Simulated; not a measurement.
Method: DFT PBE, scalar-relativistic, plane waves, PAW. All cells share a 420 eV cutoff and Γ-centred k meshes spaced about 0.3 Å⁻¹ or finer (0.25 for metals, 2π included). Collinear spin where magnetic atoms keep a moment.

Relaxed structures of NaHf₃NbBi₃, with energies over the first row. Coordination counts all near atoms (those within 1.25 times the shortest distance at each site).

| # | form | sites | V (Å³/atom) | coordination | ΔE (meV/atom) | moments |
| --- | --- | --- | --- | --- | --- | --- |
| 1 | R-3m | Na 3a; Hf 9e; Nb 3b; Bi 9d | 23.9 | Na 12, Hf 12, Nb 12, Bi 12 | 0 | no moments |
| 2 | R-3m | Na 3b; Hf 9e; Nb 3a; Bi 9d | 24.1 | Na 12, Hf 12, Nb 12, Bi 12 | 192 | no moments |

A further structure, relaxed alike (no moments):

Space group Pm-3m (No. 221). a = 5.954 Å, b = 5.954 Å, c = 5.954 Å, α = 90.00°, β = 90.00°, γ = 90.00°
| atom | site | symmetry | x | y | z |
| --- | --- | --- | --- | --- | --- |
| Na | 1b | m-3m | 0.5000 | 0.5000 | 0.5000 |
| Hf | 3d | 4/mm.m | 0.5000 | 0.0000 | 0.0000 |
| Nb | 1a | m-3m | 0.0000 | 0.0000 | 0.0000 |
| Bi | 3c | 4/mm.m | 0.0000 | 0.5000 | 0.5000 |

Question: Where does it fall in the ranking, and at what energy?

Answer: It is the highest, 264 meV/atom above row 1, with space group Pm-3m (No. 221) and 26.4 Å³/atom. Counting all near atoms, this cell has Na 6, Hf 6, Nb 6, Bi 6 and row 1 has Na 12, Hf 12, Nb 12, Bi 12. Na is surrounded by 6 Bi at 2.98 Å; Hf is surrounded by 2 Nb at 2.98 Å and 4 Bi at 2.98 Å; around Nb lie 6 Hf at 2.98 Å; Bi is surrounded by 2 Na at 2.98 Å and 4 Hf at 2.98 Å.

Even the lowest cell shown lies +0.17 eV/atom against the elements' standard structures at this level. These runs have no spin–orbit coupling, which can matter for Bi and Hf. Trial moments fell under 0.15 μB along the way in R-3m and Pm-3m; another start might hold them. Cells relaxed within their symmetry can be saddle points. Some types were kept out of the candidates beforehand, so the set may lack a known form.

Wall time of the runs, where recorded: PBE single point (3 runs, 8 atoms), 33 to 57 s each on one thread; PBE cell relaxation (3 runs, 8 atoms), 3.2 to 7.2 min each on one thread; PBE phonon run, 12 min on 3 threads. They ran on Arm Neoverse V1. Launch command of the longest: `dft run input.yaml --threads 3 --pin off --max-ram 7680MiB --backend cpu --events-out ev --progress --plain --runs-dir out`. Each time covers all that its run computed. The hosts were shared, so the times are rough. The program was a development build.
